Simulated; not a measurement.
**TiGe2: properties of a relaxed candidate**

Aim: for this structure of TiGe2, compute bands, density of states and charges.

Method: DFT PBE, scalar-relativistic, plane waves, PAW.

## 1. The structure to begin with

The structure is hexagonal, space group P6/mmm (No. 191). The conventional cell has a = 4.857 Å, b = 4.857 Å, c = 2.657 Å, α = 90.00°, β = 90.00°, γ = 120.00°. Ti (site symmetry 6/mmm) has 2 Ti at 2.66 Å and 6 Ge at 2.80 Å as nearest neighbours. Ge (site symmetry -6m2) has 5 Ge at 2.66 to 2.80 Å and 3 Ti at 2.80 Å as nearest neighbours.

Coordinates:

```
CELL_PARAMETERS angstrom
4.85664 0.00000 0.00000
-2.42832 4.20597 0.00000
0.00000 0.00000 2.65668
ATOMIC_POSITIONS crystal
Ti 0.00000 0.00000 0.50000
Ge 0.33333 0.66667 0.50000
Ge 0.66667 0.33333 0.50000
```

It is the end of an earlier relaxation with the same method, from a generated guess; it is a trial structure. At a tolerance of 0.05 Å it has space group P6/mmm (No. 191); it has 18.09 Å³/atom, an uncorrected energy of +0.22 eV/atom over the elements.

## 2. Static run: bands, density of states and charges

input.yaml reads:

```yaml
crystal:
  lattice:
    - [4.8566401665, 0.0, 0.0]
    - [-2.4283200833, 4.2059737612, 0.0]
    - [0.0, 0.0, 2.6566806065]
  atoms:
    - { symbol: Ti, position: [0.0, 0.0, 0.5] }
    - { symbol: Ge, position: [0.3333333333, 0.6666666667, 0.5] }
    - { symbol: Ge, position: [0.6666666667, 0.3333333333, 0.5] }
basis:
  ecutwfc: 420
kpoints:
  mp_grid: { grid: [12, 12, 18] }
  band_path:
    path:
      - [[0.0, 0.0, 0.0], [0.5, 0.0, 0.0], [0.33333333, 0.33333333, 0.0], [0.0, 0.0, 0.0], [0.0, 0.0, 0.5], [0.5, 0.0, 0.5], [0.33333333, 0.33333333, 0.5], [0.0, 0.0, 0.5]]
      - [[0.5, 0.0, 0.5], [0.5, 0.0, 0.0]]
      - [[0.33333333, 0.33333333, 0.5], [0.33333333, 0.33333333, 0.0]]
    npoints: 14
hamiltonian:
  xc: pbe
scf:
  occupations: { method: gaussian, width: 0.1 }
  n_extra_bands: 7
output:
  forces: true
  stress: true
  eigenvalues: true
  populations: true
  dos: { projected: true, de: 0.02, nscf_kmesh: { grid: [15, 15, 22] } }
  bader: true
  write_density: true
  write_potential: true
  elf: true
  volumetric_format: npy
checkpoint:
  read: start.run
  write: ck
  compress: false
  write_wavefunctions: false
  write_every: 100000
```

The run is started by

```console
$ dft run input.yaml --threads 1 --pin off --max-ram 2048MiB --backend cpu --events-out ev --progress --plain --runs-dir out
```

Standard output:

```text
Warning: checkpoint.read: spin treatment differs: saved collinear, current unpolarized; the saved charge density seeds this run and the saved magnetisation is not carried: this deck is unpolarised; the saved density holds an absolute magnetisation of 7.5e-6 μB; saved orbitals and DFT+U occupations are not carried; the saved PAW projector densities are carried summed over spin
Warning: RAYON_NUM_THREADS=1 ignored (pool sized by the plan → 1); use --threads N
scf.n_extra_bands = 7 over 20 filled bands (N_el = 40.0): the run solves 27 bands
Engine: dft, aarch64-unknown-linux-gnu
Pseudopotentials: kind: paw
Pseudopotential: Ti, paw, valence charge 12, recommended cutoff 420 eV (normal), Ti.paw
Pseudopotential: Ge, paw, valence charge 14, recommended cutoff 420 eV (normal), Ge.paw
Functional definition: PBE
  parameter kappa = 0.804
  parameter beta = 0.06672455060314922
  exchange = pbe_x(kappa = kappa, mu = beta*pi^2/3)
  correlation = pbe_c(beta = beta)
Crystal: 3 atoms, lattice volume = 54.268 Å³
Basis set: ecut = 420 eV, 1071 PW (Γ), exchange–correlation on 72×72×36 points (8 copies of the dense FFT grid, shifted against one another)
Bands: 27, of which v1, the nominal top of the filled ones, is band 20 counted from 1 (19 counted from 0)
Symmetry: 24 space group operations
Space group: P6/mmm (ITA 191), of the structure as read, at distance tolerance 3.8e-5 Å
k-points: 190 of 2592
Non-local potential: Ti, projectors of the file, l = 0: 3, l = 1: 2, l = 2: 3, l = 3: 1
Non-local potential: Ge, projectors of the file, l = 0: 2, l = 1: 2, l = 2: 3, l = 3: 1
PAW form: soft (Blöchl's): semilocal exchange-correlation on the pseudo side does not see the compensation charge
PAW one-centre angular grid: Ti, 590 points (default); XC on 64 Gauss nodes
PAW one-centre angular grid: Ge, 590 points (default); XC on 64 Gauss nodes
Initial density: read from a saved state, or passed on in memory by an earlier SCF of this step, an earlier step, the calling program or the single point that the run made first
Initial wavefunctions: pseudopotential atomic-orbital guess
Functional: x = pbe(κ = 0.804, μ = 0.2195149727645171), c = pbe(β = 0.06672455060314922)
iter 1 solved again at ethr=7.66e-9 eV; its pass at ethr=3.10e-3 eV (dr2=3.06e-6 eV) is discarded
SCF iter   1: F=—  HF=-11088.978812 eV  |F-HF|=—  |Δ(HF+E_count)|=         —  Δρ=1.01e-6  dr2=1.94e-10  ethr=7.66e-9  ⟨swp⟩=3.0  Hψ=31015  notcnv=0
preconditioner: auto → Kerker (q_TF=auto, 2.593 Å⁻¹)  [metal: Δε(μ)=0.010 eV  Ē_g=19.752 eV  σ=0.100 eV  W_gap=0.05  n_scr=14 (ndim 8)  ℏωp=28.5 eV  f_vac=0.000  D(μ)=3.39/eV (n_scr^D=32)]
iter 2 did not close the SCF: its close was put off for the readings that it lacked (scf_convergence_deferred on its scf_iter line)
SCF iter   2: F=-11088.978877 eV  HF=-11088.978877 eV  |F-HF|=2.36e-11  |Δ(HF+E_count)|=   6.55e-5  Δρ=4.70e-7  dr2=3.56e-11  ethr=1.00e-12  ⟨swp⟩=3.0  Hψ=9920  notcnv=0
iter 3 did not close the SCF: its close was put off for the readings that it lacked (scf_convergence_deferred on its scf_iter line)
SCF iter   3: F=-11088.978877 eV  HF=-11088.978877 eV  |F-HF|=1.82e-12  |Δ(HF+E_count)|=  1.82e-12  Δρ=3.11e-7  dr2=1.66e-11  ethr=1.00e-12  ⟨swp⟩=1.0  Hψ=5130  notcnv=0
iter 4 did not close the SCF: its close was put off for the readings that it lacked (scf_convergence_deferred on its scf_iter line)
SCF iter   4: F=-11088.978877 eV  HF=-11088.978877 eV  |F-HF|=0.00e0  |Δ(HF+E_count)|=  1.82e-12  Δρ=1.87e-7  dr2=6.12e-12  ethr=1.00e-12  ⟨swp⟩=1.0  Hψ=5130  notcnv=0
iter 5 did not close the SCF: its close was put off for the readings that it lacked (scf_convergence_deferred on its scf_iter line)
SCF iter   5: F=-11088.978877 eV  HF=-11088.978877 eV  |F-HF|=0.00e0  |Δ(HF+E_count)|=  3.64e-12  Δρ=5.24e-8  dr2=4.92e-13  ethr=1.00e-12  ⟨swp⟩=1.0  Hψ=5130  notcnv=0
SCF iter   6: F=-11088.978877 eV  HF=-11088.978877 eV  |F-HF|=0.00e0  |Δ(HF+E_count)|=  3.64e-12  Δρ=3.16e-8  dr2=1.69e-13  ethr=1.00e-12  ⟨swp⟩=3.0  Hψ=15573  notcnv=0
SCF 1 converged in 6 iterations: F = -11088.978877 eV  dr2 = 1.69e-13
NSCF: frozen V_eff on 129 k-points
NSCF: frozen V_eff on 324 k-points
SCF converged after 6 iterations
Free energy (F): -11088.978877 eV
Harris-Foulkes:  -11088.978877 eV  (|F-HF|=0.00e0)
Internal energy: -11088.961936 eV  (E = F + TS)
E sigma→0 (E₀):  -11088.970407 eV
Entropy (-TS):   -0.016941 eV (-5.647 meV/atom)
Fermi energy:    11.680592 eV
--- Per-component energies (eV) ---
  E_band       = -374.736634
  E_kinetic    = 494.929610
  E_local      = -5131.198421  (includes V_loc(G=0)·N_el)
  E_nonlocal   = 843.498755
  E_hartree    = 2230.498693
  E_xc         = -248.772910
  E_vxc        = -251.353357  (∫ρ·V_xc dr)
  E_paw        = -5084.714768  (= ΣΔE_a)
  E_vpaw       = -791.611402  (= ΣTr[D̂ρ^β])
  E_aug_tail   = 0.000792  (compensation charges beyond the density's cutoff)
  E_ewald      = -4193.203687
  E_smearing   = -0.016941  (= −TS)
  E_closure    = -0.000000  (closes the sum)
  Σ components = -11088.978877   (vs F -11088.978877, Δ=0.00e0)
--- Forces (eV/Å), atoms counted from 1 ---
  atom   1  Ti     0.00000000     0.00000000     0.00000000
  atom   2  Ge     0.00000000    -0.00000000     0.00000000
  atom   3  Ge     0.00000000     0.00000000     0.00000000
  max |Σ_I F_I| component: 2.11e-30 eV/Å
--- Stress (GPa, compression-positive) ---
       -0.020199      -0.000000       0.000000
       -0.000000      -0.020199       0.000000
        0.000000       0.000000       0.003909
  P = ⅓ Tr σ = -0.0122 GPa (-0.122 kbar)
--- Band table (eV; the first three rows and the last of 190) ---
  k-point 0: bands = ["-44.9371", "-21.2632", "-21.2632", "-20.7193", "-12.7234", "-12.6651", "-12.5442", "-12.5442", "-12.5042", "-12.5042", "-12.4958", "-12.4958", "-12.4745", "-12.4745", "-0.3571", "5.1068", "7.6468", "7.6468", "10.5347", "11.3418", "11.3418", "14.5963", "14.5963", "14.8711", "14.8711", "15.4254", "19.6955"]
  k-point 1: bands = ["-44.9338", "-21.2605", "-21.2605", "-20.7433", "-12.7163", "-12.6575", "-12.5439", "-12.5439", "-12.5071", "-12.5071", "-12.4955", "-12.4955", "-12.4769", "-12.4769", "-0.2933", "5.1689", "7.7023", "7.7023", "10.6338", "11.3629", "11.3629", "14.5583", "14.5583", "14.8856", "14.8856", "15.4439", "18.8199"]
  k-point 2: bands = ["-44.9243", "-21.2526", "-21.2526", "-20.8122", "-12.6960", "-12.6356", "-12.5431", "-12.5431", "-12.5157", "-12.5157", "-12.4951", "-12.4951", "-12.4838", "-12.4838", "-0.1024", "5.3555", "7.8668", "7.8668", "10.9139", "11.4184", "11.4184", "14.4642", "14.4642", "14.9282", "14.9282", "15.4647", "17.2247"]
  k-point 189: bands = ["-44.8266", "-21.4852", "-21.1726", "-21.1726", "-12.6096", "-12.5810", "-12.5810", "-12.5756", "-12.5513", "-12.5301", "-12.5301", "-12.4445", "-12.4299", "-12.4299", "5.6929", "5.6929", "7.9862", "7.9862", "9.3927", "12.3583", "12.3583", "12.6347", "12.6347", "13.4687", "15.9554", "16.9086", "16.9086"]
--- Löwdin populations: 3 sites ---
  site symbol       q [e]
     0     Ti     11.4735
     1     Ge     14.1898
     2     Ge     14.1898
  spilling = 0.003670 (of n_electrons = 40.000000)
--- Bader charges: 3 sites ---
  site symbol  charge [e]  shift [e]
     0     Ti      0.8025     0.0035
     1     Ge     -0.4012     0.0018
     2     Ge     -0.4012     0.0018
  estimated error of the sums over rays = 3.4e-4 e
```

Run time: 47 s. Hardware: 1 thread of Arm Neoverse V1, shared host; peak memory 0.56 GiB.

start.run is the saved state of the run that this one goes on from.

By site:

```
atom  Löwdin electrons  Bader charge (e)  Bader volume (Å³)
 Ti1             11.47             +0.80               14.3
 Ge2             14.19             -0.40               20.0
 Ge3             14.19             -0.40               20.0
```

bands.tsv at the labelled points (eV, zero at the Fermi level; the bands nearest the Fermi level):

| point | band 17 | band 18 | band 19 | band 20 | band 21 | band 22 | band 23 | band 24 |
| --- | --- | --- | --- | --- | --- | --- | --- | --- |
| Γ | -4.03 | -4.03 | -1.15 | -0.34 | -0.34 | 2.92 | 2.92 | 3.19 |
| M | -4.16 | -3.52 | -0.81 | -0.38 | 1.72 | 2.70 | 2.80 | 2.90 |
| K | -5.63 | -0.98 | -0.98 | -0.98 | 2.54 | 2.54 | 2.85 | 2.85 |
| Γ | -4.03 | -4.03 | -1.15 | -0.34 | -0.34 | 2.92 | 2.92 | 3.19 |
| A | -1.94 | -1.44 | -1.44 | -0.68 | -0.39 | -0.39 | 3.49 | 3.49 |
| L | -4.32 | -2.69 | -0.75 | -0.64 | -0.21 | 0.85 | 1.11 | 2.89 |
| H | -3.69 | -3.69 | -2.29 | 0.68 | 0.68 | 0.95 | 0.95 | 1.79 |
| A | -1.94 | -1.44 | -1.44 | -0.68 | -0.39 | -0.39 | 3.49 | 3.49 |
| L | -4.32 | -2.69 | -0.75 | -0.64 | -0.21 | 0.85 | 1.11 | 2.89 |
| M | -4.16 | -3.52 | -0.81 | -0.38 | 1.72 | 2.70 | 2.80 | 2.90 |
| H | -3.69 | -3.69 | -2.29 | 0.68 | 0.68 | 0.95 | 0.95 | 1.79 |
| K | -5.63 | -0.98 | -0.98 | -0.98 | 2.54 | 2.54 | 2.85 | 2.85 |

States per cell in windows of 1 eV, from dos.tsv and pdos.tsv (zero at the Fermi level):

```
from  to  total  Ti 3d  Ge 4s  Ge 4p
  -8  -7   0.70   0.04   0.46   0.19
  -7  -6   0.46   0.03   0.30   0.13
  -6  -5   0.41   0.02   0.19   0.17
  -5  -4   0.88   0.06   0.10   0.66
  -4  -3   0.99   0.12   0.09   0.71
  -3  -2   1.23   0.17   0.13   0.82
  -2  -1   1.66   0.43   0.14   0.95
  -1   0   3.39   2.04   0.15   1.00
   0   1   2.20   1.44   0.08   0.57
   1   2   2.34   1.67   0.13   0.47
   2   3   3.02   2.03   0.14   0.57
```

The solved bands begin to run out at 3.6 eV, so nothing above is shown.

A further 30 or so states lie below the table's range.

Density in a lattice plane of the grid's cell (edges 4.86 and 4.86 Å, at 0.500 of the third edge), which holds Ti and Ge.

Ten even steps from ' ' (0.18 e/Å³) to '@' (44.52 e/Å³):
```
::..                                      ....::
..                                          ....
                                                
                                                
              ..::--::                          
            ..==%%##--                          
            --##@@**..                          
            ::==--..                            
              ..                                
                                                
                                  ..            
                              ..--==::          
                            ..**@@##--          
                            --##%%==..          
                            ::--::..            
                                                
                                                
......                                          
::::....                                      ..
::::..                                      ..::
```
Columns run along the first of these edges and rows up along the second, over one cell in 24 and 20 even steps from the bottom left corner. Atoms in the plane (fractional): Ti at (0.00, 0.00), Ge at (0.33, 0.67), Ge at (0.67, 0.33).

ELF in the same plane.

Ten even steps from ' ' (0.00) to '@' (0.66):
```
::**@@##--::==**####******######++--::==%%@@**::
%%@@##--::==######********####%%**--::==%%@@%%##
%%++::::++##%%##**++++++****%%%%**--::==##@@@@@@
::..::++%%%%##++==----==++**%%%%**--..::--++++==
::--**%%%%**++::..  ..::++**%%%%**--::..::::::..
==**####**==::  ..    ::++**####**====--------==
**####**++--    ..  ..==**######****##########**
**##****==::      ..--++**##**####%%%%%%%%%%%%##
********++--::::--==++******####################
**********++++++++**************++++++++********
**####################******++==--::::--++******
**##%%%%%%%%%%%%####**##**++--..      ::==****##
****##########****######**==..  ..    --++**####
====--------====**####**++::    ..  ::==**####**
::..::::::..::--**%%%%**++::..  ..::++**%%%%**--
::==++++--::..--**%%%%**++==----==++##%%%%++::..
%%@@@@@@##==::--**%%%%****++++++**##%%##++::::++
%%##%%@@%%==::--**%%####********######==::--##@@
::::**@@%%==::--++######******####**==::--##@@**
  ..##@@**::::==******************==::::**@@##..
```
Columns run along the first of these edges and rows up along the second, over one cell in 24 and 20 even steps from the bottom left corner. Atoms in the plane (fractional): Ti at (0.00, 0.00), Ge at (0.33, 0.67), Ge at (0.67, 0.33).

Both are smooth fields of the valence electrons: close to the nuclei they are not physical.

Maxima of ELF outside the ion cores: 0.57 on the Ge–Ti line, 1.1 Å from Ge; 0.52 on the Ge–Ge line, 1.3 Å from Ge.

## 3. Variant: xc_grid 3, xc revpbe

input.yaml reads:

```yaml
crystal:
  lattice:
    - [4.8566401665, 0.0, 0.0]
    - [-2.4283200833, 4.2059737612, 0.0]
    - [0.0, 0.0, 2.6566806065]
  atoms:
    - { symbol: Ti, position: [0.0, 0.0, 0.5] }
    - { symbol: Ge, position: [0.3333333333, 0.6666666667, 0.5] }
    - { symbol: Ge, position: [0.6666666667, 0.3333333333, 0.5] }
basis:
  ecutwfc: 420
  xc_grid: 3
kpoints:
  mp_grid: { grid: [12, 12, 18] }
hamiltonian:
  xc: revpbe
scf:
  occupations: { method: gaussian, width: 0.1 }
output:
  forces: true
  eigenvalues: true
  stress: true
```

The run is started by

```console
$ dft run input.yaml --threads 1 --pin off --max-ram 2048MiB --backend cpu --events-out ev --progress --plain --runs-dir out
```

Standard output, cut to the lines that bear on the results:

```text
Warning: RAYON_NUM_THREADS=1 ignored (pool sized by the plan → 1); use --threads N
[...]
[... 3 set-up lines as earlier in the session ...]
Functional definition: revPBE
[...]
Crystal: 3 atoms, lattice volume = 54.268 Å³
Basis set: ecut = 420 eV, 1071 PW (Γ), exchange–correlation on 108×108×54 points (27 copies of the dense FFT grid, shifted against one another)
Bands: 24, of which v1, the nominal top of the filled ones, is band 20 counted from 1 (19 counted from 0)
[... 2 set-up lines as earlier in the session ...]
k-points: 190 of 2592
[...]
SCF iter   1: F=—  HF=-11100.210666 eV  |F-HF|=—  |Δ(HF+E_count)|=         —  Δρ=6.51e-3  dr2=2.97e-2  ethr=1.77e-3  ⟨swp⟩=5.1  Hψ=16425  notcnv=0
[...]
SCF iter   7: F=-11100.204862 eV  HF=-11100.204862 eV  |F-HF|=1.50e-9  |Δ(HF+E_count)|=   1.09e-7  Δρ=4.67e-6  dr2=1.20e-8  ethr=2.50e-10  ⟨swp⟩=4.4  Hψ=14867  notcnv=0
[...]
SCF converged after 7 iterations
Free energy (F): -11100.204862 eV
[...]
E sigma→0 (E₀):  -11100.196493 eV
Entropy (-TS):   -0.016740 eV (-5.580 meV/atom)
Fermi energy:    11.766671 eV
[...]
--- Forces (eV/Å), atoms counted from 1 ---
  atom   1  Ti    -0.00000000    -0.00000000     0.00000000
  atom   2  Ge    -0.00000000    -0.00000000     0.00000000
  atom   3  Ge     0.00000000     0.00000000     0.00000000
[...]
--- Stress (GPa, compression-positive) ---
        1.603085      -0.000000       0.000000
       -0.000000       1.603085       0.000000
        0.000000       0.000000       1.589535
  P = ⅓ Tr σ = 1.5986 GPa (15.986 kbar)
--- Band table (eV; the first three rows and the last of 190) ---
[... band rows left out ...]
[...]
```

It took 13 s on 1 thread of Arm Neoverse V1, shared host; peak memory 0.49 GiB.

```
    run     ending   energy change  pressure (GPa)  gap (eV)  force (eV/Å)  cycles  time
 step 2  converged               -             0.0      0.00          0.00       -  47 s
variant  converged  not comparable             1.6      0.00          0.00       7  13 s
```

After a change of functional the difference of the totals has no physical meaning; the pressure goes from 0.0 to 1.6 GPa. The numerical grids changed too.

## 4. Outcome

```
                 quantity                 value
                      gap          none (metal)
states at the Fermi level  3.49 per eV per cell
            Bader charges  Ti +0.80, Ge -0.40 e
```

Bands cross the Fermi level: a metal at this level of theory. Of the projected weight within 0.25 eV of the Fermi level, the largest part is Ti 3d (66 %) and Ge 4p (28 %). Bader charges reach 0.8 e, so charge transfer in this metal is moderate.
